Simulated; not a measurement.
The cell below belongs to a search over invented structures; it isn't taken from experiment.

Input and command of a plane-wave DFT calculation:

```yaml
crystal:
  lattice:
    - [4.0325446748, 0.0, 0.0]
    - [-2.0162723374, 3.4922861303, 0.0]
    - [0.0, 0.0, 9.7485695524]
  atoms:
    - { symbol: Cs, position: [0.3333333333, 0.6666666667, 0.731843947] }
    - { symbol: Nb, position: [0.0, 0.0, 0.1798263354] }
    - { symbol: Te, position: [0.3333333333, 0.6666666667, 0.3535600643] }
    - { symbol: Te, position: [0.6666666667, 0.3333333333, 0.0106288233] }
basis:
  ecutwfc: 420
kpoints:
  mp_grid: { grid: [12, 12, 6] }
hamiltonian:
  xc: pbe
scf:
  occupations: { method: gaussian, width: 0.1 }
output:
  forces: true
  stress: true
  eigenvalues: true
relax:
  adjacent_minimum: "off"
  f_tol: 0.01
  max_steps: 80
  cell: { stress_tol: 0.05 }
```

```bash
dft run input.yaml --threads 1 --pin off --max-ram 2560MiB --backend cpu --events-out ev --progress --plain --runs-dir out
```

Processor: Intel(R) Xeon(R) Processor @ 2.50GHz (Skylake/Cascade Lake), 1 thread, on a host shared with other jobs.

Problem. Estimate time, memory and problem size.

Solution. About 5.5 min, peak memory 0.67 GiB. It solves 33 bands at 100 k points (after reduction by symmetry) with about 2685 plane waves (on the last cell), in 22 SCF iterations over 4 ionic steps.
